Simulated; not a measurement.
Molecular dynamics on a 2×2×1 supercell (16 atoms) of MgHgO2 (ordering on zincblende), relaxed with r2SCAN. Forces come from r2SCAN: a Langevin thermostat at fixed volume, 300 K, steps of 2 fs. Computed, non-magnetic; the trajectory is short and the cell small, so nothing here is a converged average. The structure comes from a prototype and may be hypothetical.

```yaml
crystal:
  lattice:
    - [6.7756993175, 0.0, 0.0]
    - [0.0, 6.7756993175, 0.0]
    - [0.0, 0.0, 5.0394972539]
  atoms:
    - { symbol: Mg, position: [0.0, 0.0, 0.0] }
    - { symbol: O, position: [0.0, 0.25, 0.2023172446] }
    - { symbol: Hg, position: [0.25, 0.25, 0.5] }
    - { symbol: O, position: [0.25, 0.0, 0.7976827554] }
    - { symbol: Mg, position: [0.0, 0.5, 0.0] }
    - { symbol: O, position: [0.0, 0.75, 0.2023172446] }
    - { symbol: Hg, position: [0.25, 0.75, 0.5] }
    - { symbol: O, position: [0.25, 0.5, 0.7976827554] }
    - { symbol: Mg, position: [0.5, 0.0, 0.0] }
    - { symbol: O, position: [0.5, 0.25, 0.2023172446] }
    - { symbol: Hg, position: [0.75, 0.25, 0.5] }
    - { symbol: O, position: [0.75, 0.0, 0.7976827554] }
    - { symbol: Mg, position: [0.5, 0.5, 0.0] }
    - { symbol: O, position: [0.5, 0.75, 0.2023172446] }
    - { symbol: Hg, position: [0.75, 0.75, 0.5] }
    - { symbol: O, position: [0.75, 0.5, 0.7976827554] }
kpoints:
  mp_grid: { grid: [2, 2, 4] }
hamiltonian:
  xc: r2scan
scf:
  occupations: { method: fermi_dirac, width: 0.026 }
md:
  ensemble: nvt_langevin
  temperature: 300
  timestep: 2.0
  n_steps: 20
  initial_velocities: maxwell_boltzmann
  seed: 4552
```

Run as `dft run input.yaml --threads 4 --pin off --max-ram 3686MiB --backend cpu --events-out ev --progress --plain --runs-dir out`. Wall time 4 min on 4 threads of Arm Neoverse V2, with other jobs on the host; peak host memory 1.4 GiB.

```csv
step,t (fs),T (K),free energy F from step 0 (meV/atom),kinetic energy (meV/atom),largest force (eV/Å)
0,0,281,0.0,36.4,0.01
1,2,293,0.6,37.9,0.27
2,4,284,2.5,36.7,0.51
3,6,276,5.3,35.7,0.71
4,8,215,8.7,27.8,0.86
5,10,189,12.0,24.4,0.97
6,12,164,15.1,21.3,1.06
7,14,148,17.7,19.1,1.12
8,16,144,19.5,18.7,1.14
9,18,158,20.4,20.4,1.14
10,20,182,20.4,23.5,1.13
11,22,196,19.7,25.4,1.09
12,24,218,18.3,28.2,1.03
13,26,241,16.5,31.1,0.94
14,28,247,14.8,32.0,0.83
15,30,278,13.5,35.9,0.85
16,32,267,12.8,34.5,0.89
17,34,259,12.6,33.4,0.94
18,36,259,13.1,33.5,1.00
19,38,254,14.2,32.9,1.04
20,40,268,15.9,34.7,1.06
```

The temperature starts at 281 K, is lowest at step 8 (144 K, 16 fs) and ends at 268 K. The atoms start on their lattice sites with kinetic energy alone, so much of it first passes into potential energy. By the last step the atoms have moved 0.09 Å in the root mean square, the drift of the whole cell taken out, 0.16 Å at most.

Positions (Å) and forces (eV/Å) at step 20:
```
Mg  -0.008  -0.060   0.011    -0.499   0.460  -0.082
O   -0.043   1.663   1.007    -0.007   0.325  -0.043
Hg   1.717   1.651   2.515    -0.039  -0.144  -0.081
O    1.624  -0.050   4.023     0.303   0.222  -0.458
Mg  -0.085   3.419  -0.031     0.243  -0.331   0.449
O   -0.002   5.093   1.096    -0.537  -0.415  -0.821
Hg   1.739   5.040   2.425     0.366  -0.078   0.967
O    1.614   3.376   4.005    -0.251   0.154  -0.247
Mg   3.343   0.051  -0.058     0.165   0.447  -0.019
O    3.417   1.754   1.042    -0.263  -0.104  -0.266
Hg   5.124   1.720   2.584     0.127  -0.114  -0.170
O    5.062  -0.070   3.972    -0.062   0.447   0.360
Mg   3.279   3.430  -0.035     0.337   0.027   0.218
O    3.265   5.177   0.904     0.632  -0.625   0.390
Hg   5.080   5.060   2.474    -0.314   0.090  -0.302
O    5.005   3.477   4.021    -0.204  -0.361   0.105
```
